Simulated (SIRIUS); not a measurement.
Crystal: CuO.

```
Cu O
1.0
     2.83633    0.00000    0.00000
    -1.41816    2.45633    0.00000
     0.00000    0.00000    2.76811
Cu O
1 1
Cartesian
  0.0000 0.0000 0.0000
  1.4182 0.8188 1.3841
```

Measurements of this composition are mostly on another form, of space group No. 15.

Program: SIRIUS 7.10.0. Alike in all runs: task single point; potentials or basis PseudoDojo 0.4.1 PBE standard (scalar relativistic); no spin polarisation; cell as given; k mesh 9 × 9 × 8; cutoff (eV) 1254; smearing fermi-dirac 0.05 eV.

Task: Order these runs on this cell by their pressure, lowest first.
A. level RPBE; libxc names ["XC_GGA_X_RPBE", "XC_GGA_C_PBE"]
B. level BLYP; libxc names ["XC_GGA_X_B88", "XC_GGA_C_LYP"]
C. level PBEint; libxc names ["XC_GGA_X_PBEINT", "XC_GGA_C_PBEINT"]
D. level revPBE; libxc names ["XC_GGA_X_PBE_R", "XC_GGA_C_PBE"]
E. level EV93PW91; libxc names ["XC_GGA_X_EV93", "XC_GGA_C_PW91"]

Result: C (-7.0 GPa), D (3.2 GPa), A (4.8 GPa), B (6.6 GPa), E (26.1 GPa).

Caveats: the potentials were made for another functional, which shifts forces and pressure; an odd number of electrons without spin polarisation forces a metal; a magnetic or distorted state may lie lower; the run has no spin polarisation; the potentials were made for a functional far from this one (some runs).

Runs at the PBE level aren't shown here.

Wall time of the runs with 2 atoms in the input: PBEint single point, 51 s; EV93PW91 single point, 51 s; BLYP single point, 51 s; revPBE single point, 52 s; RPBE single point, 52 s. They ran on one thread of Arm Neoverse V1. The times give a sense of scale, and aren't a controlled comparison. The hosts were shared, so the times are rough.
